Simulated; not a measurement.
Computed with an electronic-structure code, DFT PBE, scalar-relativistic, plane waves, PAW, and for the lanthanide a 4f-in-core norm-conserving potential. Settings: cutoff 630 eV, Γ-centred meshes spaced at most about 0.3 Å⁻¹, and about 0.25 Å⁻¹ or finer for metals (2π included), Gaussian smearing. No spin polarisation.

All energies are static (0 K, no zero-point motion).

Task: Order these relaxed structures of DyMgSb3 by energy, lowest first, with the energy over the lowest of them.
A. Space group Pmmm (No. 47), orthorhombic, a = 4.272 Å, b = 4.290 Å, c = 7.901 Å. Dy has 4 Sb at 3.03 Å and 4 Sb at 3.26 Å; Mg has 8 Sb at 3.37 Å; Sb on a site of symmetry mm2 is surrounded by 1 Sb at 2.98 Å, 2 Dy at 3.26 Å, 2 Sb at 3.26 Å and 4 Mg at 3.37 Å; Sb on a site of symmetry mmm has 4 Dy at 3.03 Å and 4 Sb at 3.26 Å.
B. Space group Pm-3m (No. 221), cubic, a = 5.330 Å. Around Dy lie 12 Sb at 3.77 Å; around Mg lie 6 Sb at 2.67 Å; around Sb lie 2 Mg at 2.67 Å, 4 Dy at 3.77 Å and 8 Sb at 3.77 Å.
C. Space group P4mm (No. 99), tetragonal, a = 5.694 Å, c = 5.615 Å. Around Dy lie 4 Sb at 3.07 Å; Mg is surrounded by 2 Sb at 2.79–2.82 Å and 4 Sb at 3.20 Å; around Sb on a site of symmetry 4mm lie 2 Mg at 2.79–2.82 Å and 4 Sb at 3.14 Å; around Sb on a site of symmetry 2mm lie 2 Dy at 3.07 Å, 2 Sb at 3.14 Å and 2 Mg at 3.20 Å.
D. Space group Pm-3m (No. 221), cubic, a = 5.744 Å. Dy is surrounded by 6 Sb at 2.87 Å; Mg has 12 Sb at 4.06 Å (long against covalent radii, as for large ions); around Sb lie 2 Dy at 2.87 Å, 4 Mg at 4.06 Å and 8 Sb at 4.06 Å.

Result: A (0 meV/atom), C (293 meV/atom), B (516 meV/atom), D (620 meV/atom). Forms: A Pmmm; C P4mm; B cubic perovskite type, Pm-3m; D cubic perovskite type, Pm-3m. Counting Sb atoms around Dy and Mg (those within 1.25 times the shortest such distance or 1.15 times the sum of covalent radii; a plus sign parts nearer from farther groups; the shortest distance is added where it exceeds 1.18 times the sum of covalent radii): A has Dy 8, Mg 8 from 3.4 Å; C has Dy 4, Mg 2+4; B has Dy 12, Mg 6; D has Dy 6, Mg 12 from 4.1 Å. A holds Sb–Sb pairs (shortest 2.98 Å) (bonds between like non-metal atoms; other contacts aren't counted). All come from invented guesses.

These runs have no spin–orbit coupling, which can matter for Sb. Cells relaxed within their symmetry can be saddle points. Some structure types and database cells were kept out of the candidates from the start, so a known form may be missing.

The lanthanide is trivalent by construction, without f bands, f moments or other valences.
